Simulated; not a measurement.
Put HfZrSe3 in R-3 (No. 148): Zr on 3a and 3b; Hf on 6c; Se on 18f. This trial cell of HfZrSe3 was written down by chemical analogy.

Computed with DFT PBE, scalar-relativistic, plane waves, PAW. Cutoff 420 eV, Γ-centred mesh, Gaussian smearing, no spin polarisation.

Formation energies are uncorrected and refer to the elements' standard structures at the same level.

Question: Predict the relaxed structure.

Answer:

Space group R-3:H (No. 148). a = 6.484 Å, b = 6.484 Å, c = 19.436 Å, α = 90.00°, β = 90.00°, γ = 120.00°
```json
{"atom": "Zr", "site": "3a", "symmetry": "-3.", "x": "0.0000", "y": "0.0000", "z": "0.0000"}
{"atom": "Zr", "site": "3b", "symmetry": "-3.", "x": "0.3333", "y": "0.6667", "z": "0.1667"}
{"atom": "Hf", "site": "6c", "symmetry": "3.", "x": "0.3333", "y": "0.6667", "z": "0.3308"}
{"atom": "Se", "site": "18f", "symmetry": "1", "x": "0.9919", "y": "0.3282", "z": "0.0852"}
```

Zr on its first site has 6 Se at 2.72 Å and 6 Hf at 3.74 Å; Zr on its second site has 6 Se at 2.71 Å and 2 Hf at 3.19 Å; Hf has 6 Se at 2.72–2.73 Å, 1 Zr at 3.19 Å, 3 Zr at 3.74 Å and 3 Hf at 3.74 Å; Se has 2 Zr at 2.71–2.72 Å and 2 Hf at 2.72–2.73 Å. Another local minimum with the same sites may exist.

Question: And its energy and gap?

Answer: The formation energy is −1.31 eV/atom. The gap on the 6×6×6 mesh of the 10-atom cell is 0 eV (a metal). It lies below the elements, which doesn't yet make it stable against other compounds or structures.

The last run used Gaussian smearing of 0.10 eV. These runs have no spin–orbit coupling, which can matter for Hf. The reference form of Se is held partly by dispersion forces, which this level lacks. Symmetry constrained the relaxation, so the result can be a saddle point.

Wall-clock times with 10 atoms in the input, where recorded: PBE single point, 54 s; PBE cell relaxation (2 runs), 47 s to 5.1 min each. They ran on one thread of Intel Xeon Platinum 8259CL (Skylake/Cascade Lake). Launch command: `dft run input.yaml --threads 1 --pin off --max-ram 2560MiB --backend cpu --events-out ev --progress --plain --runs-dir out`. The times give a sense of scale, and aren't a controlled comparison. The hosts were shared with other jobs. The program was a development build.
